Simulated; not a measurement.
**AgI: computed properties**

Method: DFT PBE, scalar-relativistic, plane waves, PAW.

Cutoff 420 eV; k points 4×4×6 on the computed 8-atom cell (Γ-centred); Gaussian smearing, width 0.02 eV; no spin polarisation.

The structure is relaxed at this level of theory with its symmetry kept, and needn't be the ground state of this composition.

```cif
data_structure
_symmetry_space_group_name_H-M 'P 1'
_symmetry_Int_Tables_number 1
_cell_length_a 7.9989
_cell_length_b 7.9989
_cell_length_c 4.4440
_cell_angle_alpha 90.000
_cell_angle_beta 90.000
_cell_angle_gamma 90.000
_cell_volume 284.34
loop_
_atom_site_label
_atom_site_type_symbol
_atom_site_fract_x
_atom_site_fract_y
_atom_site_fract_z
_atom_site_occupancy
Ag1 Ag 0.66646 0.66646 0.50000 1
Ag2 Ag 0.16646 0.83354 0.25000 1
Ag3 Ag 0.33354 0.33354 0.00000 1
Ag4 Ag 0.83354 0.16646 0.75000 1
I1 I 0.82987 0.82987 0.00000 1
I2 I 0.32987 0.67013 0.75000 1
I3 I 0.17013 0.17013 0.50000 1
I4 I 0.67013 0.32987 0.25000 1
```

Task: Formation energy from the elements' standard states (uncorrected)?

Result: -0.207 eV/atom.

Task: Kohn–Sham band gap?

Result: 1.07 eV.

Task: Orbital (Löwdin) character of the top 1 eV of the valence band?

Result: I 5p 68 %, Ag 4d 29 %.

Task: Orbital (Löwdin) character of the lowest 1 eV of the conduction band?

Result: Ag 5s 68 %, I 5p 16 %, I 5s 12 %.

Task: Bader charge by site (e)?

Result: Ag (4 in the cell) 0.31, I (4 in the cell) -0.31.

Spin-orbit coupling is left out, which matters for the bands of heavy elements.

Another cell of AgI relaxed alike, in F-43m, lies 66 meV/atom lower, so this cell isn't the stable form at this level.

The cell was found from a structure generator's guess, not taken from experiment. Kohn–Sham gaps at this level usually fall short of measured ones. Löwdin shares on free-atom orbitals overweight diffuse shells in the empty bands.

Wall times, where recorded: PBE cell relaxation (2 runs, 2 to 8 atoms), 87 to 95 s each; PBE single point (8 atoms), 3.5 min. They ran on one thread of Arm Neoverse V1 or Intel Xeon 6975P-C (Granite Rapids). Launch command: `dft run input.yaml --threads 1 --pin off --max-ram 2560MiB --backend cpu --events-out ev --progress --plain --runs-dir out`. Each time covers all that its run computed. The hosts were shared, so the times are rough. The program was a development build.
